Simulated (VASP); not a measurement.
Write the native input for VASP 6.6.1 that does the following.

```yaml
Task: single point
Functional: PBE
Potentials_or_basis: VASP PAW PBE potentials, release 64 (Ge_d, S)
Cutoff: 520 eV
k_mesh: 8 × 8 × 8
Occupations: fermi-dirac, width 0.02 eV
Spin: no spin polarisation
Dipole_correction: no
Further_INCAR_settings: ALGO = Normal; EDIFF = 1e-06; NBANDS = 17
```

The structure of GeS lies in POSCAR:

```
GeS
1.0
    0.0000000000      3.0977568170      2.8336629111
    3.0977568170      0.0000000000      2.8336629111
    3.0977568170      3.0977568170      0.0000000000
Ge S
1 1
Direct
    0.0000000000      0.0000000000      0.0000000000
    0.2500000000      0.2500000000      0.2500000000
```

The cell was built by a generator and needn't be a form met in nature.

The cell isn't the ideal one: epitaxial_xy strain +2.3%.

The input as run:

INCAR

```
SYSTEM = GeS
  ALGO = Normal
  EDIFF = 1E-6
  ENCUT = 520
  GGA = PE
  ISIF = 2
  ISMEAR = -1
  LASPH = .True.
  LCHARG = .True.
  LELF = .True.
  LREAL = .False.
  LVHAR = .True.
  LWAVE = .False.
  NBANDS = 17
  NELM = 100
  PREC = Accurate
  SIGMA = 0.02
```

KPOINTS

```
k-points
0
Gamma
  8 8 8
  0 0 0
```

Potentials or basis: VASP PAW PBE potentials, release 64 (Ge_d, S).

Command:

```bash
$ cat potpaw_PBE.64/Ge_d/POTCAR potpaw_PBE.64/S/POTCAR > POTCAR
$ mpirun -np 1 vasp_std > vasp.out
```

Results of the run:

The pressure is 1.5 GPa and the band gap on the k mesh is none (metal or under the smearing width).

Wall time 41 s on 1 thread of Intel(R) Xeon(R) Platinum 8488C (Sapphire Rapids), on a shared host, peak memory 0.21 GiB.
